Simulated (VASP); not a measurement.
# In₈Pd₇: nudged elastic band

In₈Pd₇, defect, 15 atoms in the cell. PBE, nudged elastic band; PAW potentials In_d, Pd (PBE set).

Path: a Pd atom hops into a neighbouring Pd vacancy; Moving images: 3.

## Input

INCAR.step1:
```
SYSTEM = In8Pd7
ALGO = Normal
EDIFF = 1E-6
EDIFFG = -0.02
ENCUT = 400
IBRION = 2
ISIF = 2
ISMEAR = 1
KPAR = 6
LASPH = .TRUE.
LCHARG = .FALSE.
LREAL = .FALSE.
LWAVE = .FALSE.
NELM = 100
NSW = 100
POTIM = 0.5
PREC = Normal
SIGMA = 0.1
```

INCAR.step3:
```
SYSTEM = In8Pd7
ALGO = Normal
EDIFF = 1E-6
EDIFFG = -0.05
ENCUT = 400
IBRION = 1
IMAGES = 3
ISMEAR = 1
KPAR = 2
LASPH = .TRUE.
LCHARG = .FALSE.
LREAL = .FALSE.
LWAVE = .FALSE.
NELM = 100
NSW = 200
POTIM = 0.3
PREC = Normal
SIGMA = 0.1
SPRING = -5
```

KPOINTS:
```
Automatic mesh
0
Gamma
  4 4 4
  0 0 0
```

00/POSCAR:
```
In8Pd7
1.0
    6.5437695600      0.0000000000      0.0000000000
    0.0000000000      6.5437695600      0.0000000000
    0.0000000000      0.0000000000      6.5437695600
In Pd
8 7
Direct
    0.0044008123      0.0044008123      0.0044008123
    0.0044008123      0.0044008123      0.4955991877
    0.0044008123      0.4955991877      0.0044008123
    0.0044008123      0.4955991877      0.4955991877
    0.4955991877      0.0044008123      0.0044008123
    0.4955991877      0.0044008123      0.4955991877
    0.4955991877      0.4955991877      0.0044008123
    0.4955991877      0.4955991877      0.4955991877
    0.2500000000      0.2500000000      0.7500000000
    0.2500000000      0.7500000000      0.2500000000
    0.2500000000      0.7500000000      0.7500000000
    0.7500000000      0.2500000000      0.2500000000
    0.7500000000      0.2500000000      0.7500000000
    0.7500000000      0.7500000000      0.2500000000
    0.7500000000      0.7500000000      0.7500000000
```

01/POSCAR:
```
In8Pd7
1.0
    6.5437695600      0.0000000000      0.0000000000
    0.0000000000      6.5437695600      0.0000000000
    0.0000000000      0.0000000000      6.5437695600
In Pd
8 7
Direct
    0.0059535360      0.0059535360      0.0099371104
   -0.0057105642     -0.0057105642      0.5041282769
    0.0059527425      0.4940457697      0.0099378896
   -0.0057877970      0.5057112904      0.5041276348
    0.4940457697      0.0059527425      0.0099378896
    0.5057112904     -0.0057877970      0.5041276348
    0.4940465693      0.4940465693      0.0099386726
    0.5057889821      0.5057889821      0.5041267518
    0.2497877429      0.2497877429      0.6351510783
    0.2499948819      0.7500412068      0.2592570866
    0.2499949503      0.7501502901      0.7603283128
    0.7500412068      0.2499948819      0.2592570866
    0.7501502901      0.2499949503      0.7603283128
    0.7500163384      0.7500163384      0.2577096291
    0.7500269083      0.7500269083      0.7617066334
```

02/POSCAR:
```
In8Pd7
1.0
    6.5437695600      0.0000000000      0.0000000000
    0.0000000000      6.5437695600      0.0000000000
    0.0000000000      0.0000000000      6.5437695600
In Pd
8 7
Direct
    0.0052955071      0.0052955071      0.0145954484
   -0.0122135653     -0.0122135653      0.5181053951
    0.0052948296      0.4947034770      0.0145951016
   -0.0122317164      0.5122271820      0.5181053774
    0.4947034770      0.0052948296      0.0145951016
    0.5122271820     -0.0122317164      0.5181053774
    0.4947041557      0.4947041557      0.0145947465
    0.5122465566      0.5122465566      0.5181053624
    0.2497025206      0.2497025206      0.5169383867
    0.2499974199      0.7501253503      0.2661982223
    0.2499974408      0.7501259127      0.7678585977
    0.7501253503      0.2499974199      0.2661982223
    0.7501259127      0.2499974408      0.7678585977
    0.7500249151      0.7500249151      0.2637074105
    0.7500248779      0.7500248779      0.7704386525
```

03/POSCAR:
```
In8Pd7
1.0
    6.5437695600      0.0000000000      0.0000000000
    0.0000000000      6.5437695600      0.0000000000
    0.0000000000      0.0000000000      6.5437695600
In Pd
8 7
Direct
    0.0059520473      0.0059520473      0.0230076994
   -0.0056919359     -0.0056919359      0.5294763426
    0.0059515383      0.4940490419      0.0230059102
   -0.0057654256      0.5056915930      0.5294760334
    0.4940490419      0.0059515383      0.0230059102
    0.5056915930     -0.0057654256      0.5294760334
    0.4940495567      0.4940495567      0.0230041170
    0.5057655418      0.5057655418      0.5294759672
    0.2497813118      0.2497813118      0.3982149975
    0.2499956581      0.7501496962      0.2730759983
    0.2499956162      0.7500528977      0.7741480140
    0.7501496962      0.2499956581      0.2730759983
    0.7500528977      0.2499956162      0.7741480140
    0.7500318014      0.7500318014      0.2717102131
    0.7500186488      0.7500186488      0.7756987514
```

04/POSCAR:
```
In8Pd7
1.0
    6.5437695600      0.0000000000      0.0000000000
    0.0000000000      6.5437695600      0.0000000000
    0.0000000000      0.0000000000      6.5437695600
In Pd
8 7
Direct
    0.0044013902      0.0044013902      0.0289319431
    0.0044013902      0.0044013902      0.5377347235
    0.0044013902      0.4955986098      0.0289319431
    0.0044013902      0.4955986098      0.5377347235
    0.4955986098      0.0044013902      0.0289319431
    0.4955986098      0.0044013902      0.5377347235
    0.4955986098      0.4955986098      0.0289319431
    0.4955986098      0.4955986098      0.5377347235
    0.2500000000      0.2500000000      0.2833333333
    0.2500000000      0.7500000000      0.2833333333
    0.2500000000      0.7500000000      0.7833333333
    0.7500000000      0.2500000000      0.2833333333
    0.7500000000      0.2500000000      0.7833333333
    0.7500000000      0.7500000000      0.2833333333
    0.7500000000      0.7500000000      0.7833333333
```

POSCAR.step1:
```
In8Pd7
1.0
    6.5437695600      0.0000000000      0.0000000000
    0.0000000000      6.5437695600      0.0000000000
    0.0000000000      0.0000000000      6.5437695600
In Pd
8 7
Direct
    0.0000000000      0.0000000000      0.0000000000
    0.0000000000      0.0000000000      0.5000000000
    0.0000000000      0.5000000000      0.0000000000
    0.0000000000      0.5000000000      0.5000000000
    0.5000000000      0.0000000000      0.0000000000
    0.5000000000      0.0000000000      0.5000000000
    0.5000000000      0.5000000000      0.0000000000
    0.5000000000      0.5000000000      0.5000000000
    0.2500000000      0.2500000000      0.7500000000
    0.2500000000      0.7500000000      0.2500000000
    0.2500000000      0.7500000000      0.7500000000
    0.7500000000      0.2500000000      0.2500000000
    0.7500000000      0.2500000000      0.7500000000
    0.7500000000      0.7500000000      0.2500000000
    0.7500000000      0.7500000000      0.7500000000
```

POSCAR.step2:
```
In8Pd7
1.0
    6.5437695600      0.0000000000      0.0000000000
    0.0000000000      6.5437695600      0.0000000000
    0.0000000000      0.0000000000      6.5437695600
In Pd
8 7
Direct
    0.0000000000      0.0000000000      0.0000000000
    0.0000000000      0.0000000000      0.5000000000
    0.0000000000      0.5000000000      0.0000000000
    0.0000000000      0.5000000000      0.5000000000
    0.5000000000      0.0000000000      0.0000000000
    0.5000000000      0.0000000000      0.5000000000
    0.5000000000      0.5000000000      0.0000000000
    0.5000000000      0.5000000000      0.5000000000
    0.2500000000      0.2500000000      0.2500000000
    0.2500000000      0.7500000000      0.2500000000
    0.2500000000      0.7500000000      0.7500000000
    0.7500000000      0.2500000000      0.2500000000
    0.7500000000      0.2500000000      0.7500000000
    0.7500000000      0.7500000000      0.2500000000
    0.7500000000      0.7500000000      0.7500000000
```

Commands (each step's output is kept before the next begins):
```
cat potpaw_PBE.64/In_d/POTCAR potpaw_PBE.64/Pd/POTCAR > POTCAR
cp INCAR.step1 INCAR
cp POSCAR.step1 POSCAR
mpirun -np 6 vasp_std > vasp.out
cp POSCAR.step2 POSCAR
mpirun -np 6 vasp_std > vasp.out
# 00 and 04 hold the relaxed ends, the second shifted as a whole so that the mean position stays; the images between are interpolated (pair-distance (IDPP))
cp INCAR.step3 INCAR
mpirun -np 6 vasp_std > vasp.out
```

## Result

- Barrier (eV): 1.867
- Barrier of the reverse step (eV): 1.867
- Energy of the second end over the first (eV): 0.000
- Top of the path (share of its length): 0.50
- Length of the path (Å): 3.59
- Steps of the band: 11
- Ionic steps, all stages: 17
- Electronic steps, all stages: 342

Energy along the relaxed band:

| Image | Distance along the path (Å) | Energy above the first end (eV) | Slope along the path (eV/Å) | Largest force across the path (eV/Å) |
|---|---|---|---|---|
| 0 | 0.000 | 0.000 | relaxed end |  |
| 1 | 0.898 | 0.743 | 1.611 | 0.030 |
| 2 | 1.793 | 1.866 | 0.000 | 0.040 |
| 3 | 2.688 | 0.743 | -1.610 | 0.030 |
| 4 | 3.586 | -0.000 | relaxed end |  |

The cell is InPd (16 atoms) with one Pd atom missing.

The two ends have the same energy within 0.01 eV.

Limits: the cell holds 15 atoms, so the vacancy or interstitial meets its own images and the barrier isn't that of a lone defect; the middle image stays on the straight, symmetric line between the sites; a way around it wasn't tried.

VASP 6.6.1 took 1812 s on 6 cores (Intel Xeon Platinum 8259CL @ 2.50GHz (Skylake/Cascade Lake)), a shared host.
